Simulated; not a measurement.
# Ga₂SbN: zone-centre modes under pressure

Ga₂SbN, P3m1, a = 3.150 Å, c = 8.626 Å. The structure is a made-up candidate, not known to be the stable one. The program: PBEsol, PAW, 420 eV, Γ-centred 12×12×6 mesh on 4 atoms, Fermi-Dirac smearing 0.15 eV; no spin polarisation. Cell and atoms are relaxed at each pressure with the symmetry kept; optical modes at Γ by linear response, in cm⁻¹, matched by rank (the highest 3 distinct ones).

| P (GPa) | V (Å³/atom) | ω1 | ω2 | ω3 |
| --- | --- | --- | --- | --- |
| 0 | 18.532 | 248.4 | 494.3 | 547.9 |
| 5 | 17.110 | ? | ? | ? |
| 15 | 15.592 | 278.0 | 550.1 | 621.1 |

Task: Get each mode's Grüneisen parameter γ = −d ln ω/d ln V from the other rows and predict the missing frequencies.

Result: ln(V/V0) = 0.0000, -0.0798, -0.1727; a line through ln(ω/ω0) of the 2 known rows gives ω1: γ = 0.652, predicted 261.7, computed 258.0; ω2: γ = 0.619, predicted 519.3, computed 506.1; ω3: γ = 0.726, predicted 580.6, computed 578.0. The worst miss is 2.6 %: γ isn't constant over this range. In a metal these frequencies hang on the mesh and smearing.

The mesh isn't the same in all rows (12×12×6, 18×18×6).

Run times: 3 timed runs behind this (PBEsol phonon) needed 2.2 to 4.6 min of wall time each, on 2 threads of Intel Xeon 6975P-C (Granite Rapids). Launch command: `dft run input.yaml --threads 2 --pin off --max-ram 6144MiB --backend cpu --events-out ev --progress --plain --runs-dir out`. The hosts were shared with other jobs. The program was a development build.
